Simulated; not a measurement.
Method: DFT PBE, scalar-relativistic, plane waves, PAW. The screen uses 420 eV, coarse Γ-centred meshes (up to 0.6 Å⁻¹ on the start cell), Gaussian smearing of 0.15 eV, tolerances of 0.08 eV/Å and 0.8 GPa and 16 steps at most, with the symmetry of each start kept. Magnetic atoms start with parallel moments. Energies are free energies per atom, good to about 0.1 eV/atom between metallic cells, end volumes are rough, and groups of ends are read at 0.1 Å.

Two trial cells of Cd2ReGe2Se, not yet relaxed:

A.

```
CELL_PARAMETERS angstrom
4.54374 0.00000 0.00000
-2.27187 3.93499 0.00000
0.00000 0.00000 8.20288
ATOMIC_POSITIONS crystal
Cd 0.00000 0.00000 0.82243
Cd 0.00000 0.00000 0.17757
Re 0.66667 0.33333 0.00000
Ge 0.66667 0.33333 0.69441
Ge 0.66667 0.33333 0.30559
Se 0.33333 0.66667 0.50000
```

B.

```
CELL_PARAMETERS angstrom
4.29510 0.00000 0.00000
-2.14755 3.71967 0.00000
0.00000 0.00000 7.21143
ATOMIC_POSITIONS crystal
Cd 0.33333 0.66667 0.33940
Cd 0.66667 0.33333 0.66060
Re 0.00000 0.00000 0.50000
Ge 0.33333 0.66667 0.73116
Ge 0.66667 0.33333 0.26884
Se 0.00000 0.00000 0.00000
```

Question: Does the order of the two change on relaxation?

Answer: As given, A is lower by 0.24 eV/atom. Relaxed, B is lower by 0.21 eV/atom, so the order turns round. A goes from P-6m2 at 24.4 Å³/atom to P-6m2 at 22.0 Å³/atom and gains 0.07 eV/atom. B goes from P-3m1 at 19.2 Å³/atom to P-3m1 at 20.5 Å³/atom and gains 0.53 eV/atom. The closest pair in B goes from Cd–Ge at 2.53 Å to Re–Ge at 2.63 Å. At the end: counting Ge or Se atoms around Cd and Re (for each partner element, those within 1.25 times its shortest distance or 1.15 times the sum of covalent radii, where it is the nearest in units of that sum or under 1.3), A has Cd 3, Re 2 and B has Cd 7, Re 6. The lowest end among all the guesses of this search lies 0.29 eV/atom under the better of the two.

Spin–orbit coupling, which can matter for Re, is left out. The starting moments died out in these cells; another start or a finer mesh might hold them.

Time and hardware: of two of the runs behind this (PBE cell relaxation; inputs of 6 atoms), the shorter needed 93 s of wall time and the longer 2.8 min, on one thread of Arm Neoverse V1. Launch command: `dft run input.yaml --threads 1 --pin off --max-ram 2560MiB --backend cpu --events-out ev --progress --plain --runs-dir out`. The hosts were shared with other jobs. The program was a development build.
